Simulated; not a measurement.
# From formation energies to a reaction energy: MgZnO2

Computed with an electronic-structure code, DFT PBE, scalar-relativistic, plane waves, PAW. Settings: cutoff 420 eV, Γ-centred meshes spaced at most about 0.3 Å⁻¹ (2π included), Gaussian smearing. No spin polarisation.

Energies over the elements count from the elements' standard structures at the same level (O₂ as a molecule), with no fitted energy shifts.

All energies are static (0 K, no zero-point motion).

A trial structure of MgZnO2 (reached from: Mg and Zn ordered on zinc blende sites; relaxed: space group R3m (No. 160), a = 3.269 Å, c = 15.896 Å) has a formation energy of -2.012 eV/atom. At its composition the lowest mixture among the elements and 18 reference phases computed alike (known compounds that weren't computed, and may change it: Mg21Zn25, Mg4Zn7) consists of these:

```csv
phase,source,ΔE_f (eV/atom)
MgO (Fm-3m),Materials Project,-2.685
ZnO (P6_3mc),Materials Project,-1.424
```

Task: Write the balanced decomposition and find its energy per atom, per formula unit and per mole of formula units.

Result: Balancing Mg, Zn and O gives MgZnO2 → MgO + ZnO. The left side holds 4 atoms, and the products take 2/4 (MgO) and 2/4 (ZnO) of them. The mixture therefore lies at 2/4 × (-2.685) + 2/4 × (-1.424) = -2.055 eV/atom. The reaction energy is -2.055 − (-2.012) = -0.043 eV/atom. Times 4 atoms that is -0.172 eV per MgZnO2, and times 96.485 it is -17 kJ per mole of MgZnO2. Decomposition is downhill, so the trial structure is unstable against this mixture.
